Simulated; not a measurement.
Level of theory: DFT PBE, scalar-relativistic, plane waves, PAW. All cells share a 420 eV cutoff and Γ-centred k meshes spaced at most about 0.3 Å⁻¹ (about 0.25 or finer for metals, 2π included). No spin polarisation.

All energies are static (0 K, no zero-point motion).

Two relaxed structures of Ta2Al3Sn:

A.

Space group P-62m (No. 189). a = 5.108 Å, b = 5.108 Å, c = 4.813 Å, α = 90.00°, β = 90.00°, γ = 120.00°
```csv
atom,site,symmetry,x,y,z
Ta,2d,-6..,0.3333,0.6667,0.5000
Al,3f,m2m,0.3752,0.0000,0.0000
Sn,1b,-62m,0.0000,0.0000,0.5000
```

B.

Space group P6/mmm (No. 191). a = 5.263 Å, b = 5.263 Å, c = 4.763 Å, α = 90.00°, β = 90.00°, γ = 120.00°
```json
{"atom": "Ta", "site": "2c", "symmetry": "-6m2", "x": "0.3333", "y": "0.6667", "z": "0.0000"}
{"atom": "Al", "site": "3g", "symmetry": "mmm", "x": "0.5000", "y": "0.0000", "z": "0.5000"}
{"atom": "Sn", "site": "1a", "symmetry": "6/mmm", "x": "0.0000", "y": "0.0000", "z": "0.0000"}
```

Task: Which would you expect to be lower, and how large is the difference?

Result: A is lower, by 14 meV/atom. A has space group P-62m (No. 189), 18.1 Å³/atom and no gap on its mesh; B has space group P6/mmm (No. 191), 19.0 Å³/atom and no gap. Counting all near atoms (those within 1.25 times the shortest distance at each site; a plus sign parts nearer from farther groups), A has Ta 12, Al 12, Sn 12 and B has Ta 12, Al 8, Sn 6+12. The denser one is the lower, and pressure would at first widen the difference. Origin: A, invented, then shaken at random and relaxed again; B, invented. Shaken at random and relaxed again, B falls into A, 14 meV/atom lower, so it is a saddle point or a shallow minimum. The lowest form computed isn't among them: it has space group Amm2 (No. 38), 17.9 Å³/atom and lies 13 meV/atom below the best shown.

The k mesh leaves some 4 meV/atom of noise in the energy of each metallic cell. These runs have no spin–orbit coupling, which can matter for Ta. Cells without such a test can be saddle points. Some candidate types were left out of the draw beforehand, so a known form may be missing.
